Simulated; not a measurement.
Single run: CsCoS$_{2}$

Input:

```yaml
crystal:
  lattice:
    - [3.64209486, 5.81120812, 0.0]
    - [3.64209486, -5.81120812, 0.0]
    - [2.18496904, 0.0, -5.09792436]
  atoms:
    - { symbol: Co, position: [0.99668, 0.00332, 0.75] }
    - { symbol: Co, position: [0.00332, 0.99668, 0.25] }
    - { symbol: Cs, position: [0.3572, 0.6428, 0.75] }
    - { symbol: Cs, position: [0.6428, 0.3572, 0.25] }
    - { symbol: S, position: [0.3058, 0.0862, 0.8932] }
    - { symbol: S, position: [0.9138, 0.6942, 0.6068] }
    - { symbol: S, position: [0.6942, 0.9138, 0.1068] }
    - { symbol: S, position: [0.0862, 0.3058, 0.3932] }
  symmetry: { tolerance: 0.0003 }
kpoints:
  mp_grid: { grid: [3, 3, 4], shift: [0, 0, 0] }
magnetization:
  spin_polarized: false
scf:
  occupations: { method: tetrahedron }
  eigensolver: { kind: davidson }
  initial_density: { chi_scale: 0.3 }
hamiltonian:
  pseudopotentials: { kind: paw }
  xc: r2scan
basis:
  ecutwfc: 500
  precision: f64
  ecutrho_ratio: 8
output:
  forces: true
  stress: true
  eigenvalues: true
  write_density: true
  write_potential: true
  elf: true
  volumetric_format: npy
```

Launch command:

```bash
dft run input.yaml --threads 1 --pin off --max-ram 2560MiB --backend cpu --events-out ev --progress --plain --runs-dir out
```

Origin of the cell: a known structure type with other elements, at an estimated volume, so it need not be a known compound.

Output (shortened):

```
SCF iter   1: F=—  HF=-25280.314620 eV  Δρ=1.79e-1  dr2=8.70e1  dr2_τ=8.65e-1
SCF iter   2: F=—  HF=-25289.971962 eV  Δρ=4.51e-1  dr2=4.47e2  dr2_τ=3.53e0  recentre
SCF iter   3: F=—  HF=-25269.743629 eV  Δρ=5.77e-2  dr2=1.85e1  dr2_τ=6.84e-2
SCF iter   4: F=—  HF=-25264.613047 eV  Δρ=3.15e-2  dr2=4.54e0  dr2_τ=1.24e-1
SCF iter   5: F=—  HF=-25263.308855 eV  Δρ=2.67e-2  dr2=2.78e0  dr2_τ=1.80e-2
SCF iter   6: F=—  HF=-25263.033830 eV  Δρ=1.47e-2  dr2=3.47e-1  dr2_τ=6.93e-3
SCF iter   7: F=—  HF=-25263.096251 eV  Δρ=1.27e-2  dr2=3.21e-1  dr2_τ=7.31e-3
SCF iter   8: F=—  HF=-25263.078548 eV  Δρ=1.85e-3  dr2=6.96e-3  dr2_τ=5.53e-4
SCF iter   9: F=—  HF=-25263.080285 eV  Δρ=2.13e-3  dr2=7.65e-3  dr2_τ=1.16e-4
SCF iter  10: F=—  HF=-25263.080696 eV  Δρ=5.36e-4  dr2=4.56e-4  dr2_τ=2.24e-5
SCF iter  11: F=—  HF=-25263.080826 eV  Δρ=3.43e-4  dr2=2.44e-4  dr2_τ=3.00e-6
SCF iter  12: F=—  HF=-25263.080815 eV  Δρ=1.81e-4  dr2=7.85e-5  dr2_τ=1.23e-6
SCF iter  13: F=—  HF=-25263.080687 eV  Δρ=1.75e-4  dr2=5.30e-5  dr2_τ=5.28e-7
SCF iter  14: F=—  HF=-25263.080733 eV  Δρ=5.52e-5  dr2=5.33e-6  dr2_τ=3.61e-7
SCF iter  15: F=—  HF=-25263.080754 eV  Δρ=2.00e-5  dr2=4.97e-7  dr2_τ=1.33e-8
SCF iter  16: F=—  HF=-25263.080758 eV  Δρ=1.99e-5  dr2=7.13e-7  dr2_τ=1.77e-8
SCF iter  17: F=—  HF=-25263.080754 eV  Δρ=9.91e-6  dr2=1.73e-7  dr2_τ=5.26e-9
SCF iter  18: F=-25263.080750 eV  HF=-25263.080750 eV  Δρ=1.62e-6  dr2=5.64e-9  dr2_τ=1.13e-10
SCF 1 converged in 18 iterations: F = -25263.080750 eV  dr2 = 5.64e-9
SCF converged after 18 iterations
Stability not checked: this state was not tested for a lower state beside it, because cold or Methfessel-Paxton smearing, or corrected tetrahedra, fill the levels in a way that the test cannot read (fill_not_monotonic; […]
Free energy (F): -25263.080750 eV
Harris-Foulkes:  -25263.080750 eV  (|F-HF|=3.74e-9)
Internal energy: -25263.075062 eV  (E = F + TS)
E sigma→0 (E₀):  -25263.080750 eV
Entropy (-TS):   -0.005688 eV (-0.711 meV/atom)
Fermi energy:    5.649686 eV
--- Per-component energies (eV) ---
  E_band       = -1053.036215
  E_kinetic    = 1606.668555
  E_local      = -11882.931891  (includes V_loc(G=0)·N_el)
  E_nonlocal   = 1090.166084
  E_hartree    = 5126.397539
  E_xc         = -1001.441763
  E_vxc        = -1104.545280  (∫ρ·V_xc dr)
  E_paw        = -15672.224117  (= ΣΔE_a)
  E_vpaw       = -1075.126796  (= ΣTr[D̂ρ^β])
  E_aug_tail   = -0.000008  (compensation charges beyond the density's cutoff)
  E_vtau       = 59.933325  (kinetic-family band-sum trace: ∫τ·v_τ [+ j·A + Jᵃ·Aᵃ] dr)
  E_ewald      = -4528.779740
  E_core_change = -0.929721  (= ΣΔE_core)
  E_smearing   = -0.005688  (= −TS)
  Σ components = -25263.080750   (vs F -25263.080750, Δ=0.00e0)
--- Forces (eV/Å), atoms counted from 1 ---
  atom   1  Co     0.000000     0.133734     0.000000
  atom   2  Co     0.000000    -0.133734     0.000000
  atom   3  Cs     0.000000     0.024046    -0.000000
  atom   4  Cs     0.000000    -0.024046     0.000000
  atom   5  S     -1.613735    -1.698618    -0.935815
  atom   6  S      1.613735    -1.698618     0.935815
  atom   7  S      1.613735     1.698618     0.935815
  atom   8  S     -1.613735     1.698618    -0.935815
  max |Σ_I F_I| component: 2.22e-16 eV/Å
--- Stress (GPa, compression-positive) ---
       -5.129694      -0.000000       1.001640
       -0.000000      -4.121891       0.000000
        1.001640       0.000000      -6.846970
  P = ⅓ Tr σ = -5.3662 GPa (-53.662 kbar)
```

Caveats: forces and stress under tetrahedra may miss the slope of the energy; no spin polarisation, so a magnetic state may lie lower; the k mesh is coarse if the cell is a metal.

It ran for 47 s on 1 thread of Intel(R) Xeon(R) Platinum 8488C (Sapphire Rapids), on a shared host, peak memory 2.1 GiB, from the program's own first density.
